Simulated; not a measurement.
The calculation used DFT PBE, scalar-relativistic, plane waves, PAW, and for the lanthanide a 4f-in-core norm-conserving potential. Settings: cutoff 660 eV, Γ-centred meshes spaced at most about 0.3 Å⁻¹, and about 0.25 Å⁻¹ or finer for metals (2π included), Gaussian smearing. No spin polarisation.

All energies are static (0 K, no zero-point motion).

Two forms of Pr₃MgH₂ were relaxed alike.

1.

```
CELL_PARAMETERS angstrom
3.69621 0.00000 0.00000
-1.84810 3.20101 0.00000
0.00000 0.00000 11.45796
ATOMIC_POSITIONS crystal
Pr 0.33333 0.66667 0.76289
Pr 0.66667 0.33333 0.23711
Pr 0.00000 0.00000 0.50000
Mg 0.00000 0.00000 0.00000
H 0.33333 0.66667 0.37933
H 0.66667 0.33333 0.62067
```

2.

```
CELL_PARAMETERS angstrom
-2.50343 2.50343 5.10306
2.50343 -2.50343 5.10306
2.50343 2.50343 -5.10306
ATOMIC_POSITIONS crystal
Pr 0.75000 0.25000 0.50000
Pr 0.25000 0.75000 0.50000
Pr 0.00000 0.00000 0.00000
Mg 0.50000 0.50000 0.00000
H 0.50000 0.00000 0.50000
H 0.00000 0.50000 0.50000
```

Task: Which is lower in energy, and by how much?

Result: They are level within the accuracy (6 meV/atom apart, with cell 1 the lower in these runs). Cell 1 has space group P-3m1 (No. 164), 22.6 Å³/atom and no gap on its mesh; cell 2 has space group I4/mmm (No. 139), 21.3 Å³/atom and no gap. Counting H atoms around Mg and Pr (those within 1.25 times the shortest such distance or 1.15 times the sum of covalent radii, 1.27 where that leaves under three; the shortest distance is added where it exceeds 1.18 times the sum of covalent radii; a slash parts the counts of unlike sites), cell 1 has Pr 3/6, Mg 6 from 4.8 Å and cell 2 has Pr 2/4, Mg 4 from 2.5 Å. In cell 1, Pr on a site of symmetry 3m is surrounded by 3 H at 2.69 Å, 3 Mg at 3.45 Å and 9 Pr at 3.69–3.70 Å; Mg is surrounded by 6 Pr at 3.45 Å and 6 Mg at 3.70 Å; around H lie 6 Pr at 2.54–2.69 Å; 1 more site not described. In cell 2, Pr on a site of symmetry -4m2 has 2 H at 2.55 Å, 8 Pr at 3.54–3.57 Å and 4 Mg at 3.57 Å; Mg is surrounded by 4 H at 2.50 Å and 12 Pr at 3.54–3.57 Å; H is surrounded by 2 Mg at 2.50 Å and 4 Pr at 2.50–2.55 Å; 1 more site not described. Both come from invented guesses. The lowest form computed isn't among them: it has space group P4/mmm (No. 123), 21.8 Å³/atom and lies 46 meV/atom below the best shown.

For metals, differences of a few meV/atom aren't resolved. With hydrogen, zero-point motion can shift such differences by 10 meV/atom or more. Cells relaxed within their symmetry can be saddle points. Some structure types and database cells were kept out of the candidates from the start, so a known form may be missing.

The lanthanide is trivalent by construction, without f bands, f moments or other valences.
